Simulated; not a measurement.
Crystal: TiSe.

```
Ti Se
1.0
     3.20359    0.00000    0.00000
     0.00000    3.20359    0.00000
     0.00000    0.00000    3.20359
Ti Se
1 1
Direct
  0.00000 0.00000 0.00000
  0.50000 0.50000 0.50000
```

The cell was built by a generator and needn't be a form met in nature.

```yaml
Program: an electronic-structure code
Task: single point
Functional: PBE
Potentials_or_basis: all-electron LAPW, scalar-relativistic
Cutoff: 228 eV (chosen from the basis error)
Basis_error_allowed: 0.001 eV/atom
k_mesh: 8 × 8 × 8
Occupations: fermi-dirac, width 0.05 eV
Spin: no spin polarisation
```

On this cell: pressure -0.1 GPa; largest force zero by symmetry; band gap on the k mesh none (metal or under the smearing width).

The same run follows on a disturbed copy (atoms moved at random, drawn with an rms of 0.05 Å):

```
CELL_PARAMETERS angstrom
3.20359 0.00000 0.00000
0.00000 3.20359 0.00000
0.00000 0.00000 3.20359
ATOMIC_POSITIONS crystal
Ti 0.99961 0.00371 0.00308
Se 0.52056 0.52186 0.48122
```

What does the disturbed cell give?

The energy (extrapolated to zero smearing) moves by +6.2 meV/atom; pressure 0.4 GPa; largest force 0.252 eV/Å; band gap on the k mesh none (metal or under the smearing width).

Forces in eV/Å, atoms in the order of the input:
```
Ti   0.150  0.130 -0.156
Se  -0.150 -0.130  0.156
```

Stress tensor (GPa, compression positive):
```
 0.42  0.60 -0.72
 0.60  0.39 -0.63
-0.72 -0.63  0.44
```

Time and hardware: of two timed runs behind this (PBE single point; inputs of 2 atoms), the shorter needed 11 s of wall time and the longer 74 s, on one thread of Arm Neoverse V1. Launch command: `dft run input.yaml --threads 1 --pin off --max-ram 3072MiB --backend cpu --events-out ev --progress --plain --runs-dir out`. The hosts were shared, and the program was a development build.
